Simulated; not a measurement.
CoTe₂: a prediction, then the measurements

Method: DFT PBE, scalar-relativistic, plane waves, PAW.

Settings: cutoff 420 eV, Γ-centred mesh 12×12×6 on the computed 3-atom cell, Gaussian smearing of 0.10 eV; no spin polarisation.

Relaxed structure:

```
Co Te
1.0
     3.78006    0.00000    0.00000
    -1.89003    3.27363    0.00000
     0.00000    0.00000    5.63499
Co Te
1 2
Direct
  0.00000 0.00000 0.00000
  0.33333 0.66667 0.23520
  0.66667 0.33333 0.76480
```

```json
{"Space group": "P-3m1 (No. 164)", "Volume per atom": "23.24 Å³", "Formation energy from the elements' standard states (uncorrected)": "-0.192 eV/atom", "Kohn–Sham band gap": "none (metal)", "Density of states at the Fermi level": "1.6 states/eV per cell", "Orbital (Löwdin) character within 0.5 eV of the Fermi level": "Co 3d 50 %, Te 5p 45 %", "Bader charge by site (e)": "Co (1 in the cell) 0.02, Te (2 in the cell) -0.01"}
```

Spin-orbit coupling is left out, which matters for the bands of heavy elements. The cell holds layers, chains or molecules and no dispersion correction was added, so their binding is poorly described. Spin polarisation was left out, and a magnetic state may lie lower.

**Against measurements.**

Against the measured lattice constant a of CoTe2, 3.784 Å (a printed reference work (data compilation)), the calculated 3.780 Å is off by -0.1 %. A measured lattice constant c of CoTe2 is 5.403 Å (a printed reference work (data compilation)); the calculated 5.635 Å exceeds it by 4.3 %. The calculation is for 0 K without zero-point motion.

It was reached by relaxing an invented guess, and it needn't be the stable form of this composition. Löwdin shares on free-atom orbitals overweight diffuse shells.

Wall time of the runs with 3 atoms in the input, where recorded: PBE single point, 92 s; PBE cell relaxation (2 runs), 1.7 to 2.7 min each. They ran on one thread of Arm Neoverse N1. Launch command: `dft run input.yaml --threads 1 --pin off --max-ram 2560MiB --backend cpu --events-out ev --progress --plain --runs-dir out`. Each time covers all that its run computed. The hosts were shared, and the program was a development build.
